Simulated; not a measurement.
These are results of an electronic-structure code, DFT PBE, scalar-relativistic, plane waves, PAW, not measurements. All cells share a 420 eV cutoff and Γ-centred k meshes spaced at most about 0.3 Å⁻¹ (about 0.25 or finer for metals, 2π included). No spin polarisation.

Temperature and zero-point effects are left out.

Compare these two cells of Cd₂Hg₃O₅, each relaxed at this level.

A.

```cif
data_structure
_symmetry_space_group_name_H-M 'I4/mmm'
_symmetry_Int_Tables_number 139
_cell_length_a 3.3987
_cell_length_b 3.3987
_cell_length_c 24.9538
_cell_angle_alpha 90.000
_cell_angle_beta 90.000
_cell_angle_gamma 90.000
_cell_volume 288.25
loop_
_atom_site_label
_atom_site_type_symbol
_atom_site_symmetry_multiplicity
_atom_site_Wyckoff_symbol
_atom_site_fract_x
_atom_site_fract_y
_atom_site_fract_z
_atom_site_occupancy
Cd1 Cd 4 e 0.50000 0.50000 0.20200 1
Hg1 Hg 4 e 0.50000 0.50000 0.39674 1
Hg2 Hg 2 b 0.50000 0.50000 0.00000 1
O1 O 2 a 0.00000 0.00000 0.00000 1
O2 O 4 e 0.50000 0.50000 0.10488 1
O3 O 4 e 0.00000 0.00000 0.20317 1
```

B.

```cif
data_structure
_symmetry_space_group_name_H-M 'R-3m:H'
_symmetry_Int_Tables_number 166
_cell_length_a 3.4291
_cell_length_b 3.4291
_cell_length_c 42.3103
_cell_angle_alpha 90.000
_cell_angle_beta 90.000
_cell_angle_gamma 120.000
_cell_volume 430.85
loop_
_atom_site_label
_atom_site_type_symbol
_atom_site_symmetry_multiplicity
_atom_site_Wyckoff_symbol
_atom_site_fract_x
_atom_site_fract_y
_atom_site_fract_z
_atom_site_occupancy
Cd1 Cd 6 c 0.33333 0.66667 0.96797 1
Hg1 Hg 6 c 0.33333 0.66667 0.76485 1
Hg2 Hg 3 b 0.66667 0.33333 0.83333 1
O1 O 3 a 0.00000 0.00000 0.00000 1
O2 O 6 c 0.66667 0.33333 0.72985 1
O3 O 6 c 0.00000 0.00000 0.79905 1
```

Task: Which form is favoured at zero pressure, and by what margin per atom?

Result: They are level within the accuracy (under 1 meV/atom apart). A has Cd and Hg ordered on rock salt sites, space group I4/mmm (No. 139), 14.4 Å³/atom and no gap on its mesh; B has Cd and Hg ordered on rock salt sites, space group R-3m (No. 166), 14.4 Å³/atom and no gap. Counting O atoms around Cd and Hg (those within 1.25 times the shortest such distance or 1.15 times the sum of covalent radii, 1.27 where that leaves under three; the shortest distance is added where it exceeds 1.18 times the sum of covalent radii), A has Cd 6, Hg 6 from 2.4 Å and B has Cd 6, Hg 6 from 2.5 Å. Both come from invented guesses.

The k mesh leaves some 4 meV/atom of noise in the energy of each metallic cell. Spin–orbit coupling, which can matter for Hg, is left out. Cells relaxed within their symmetry can be saddle points.
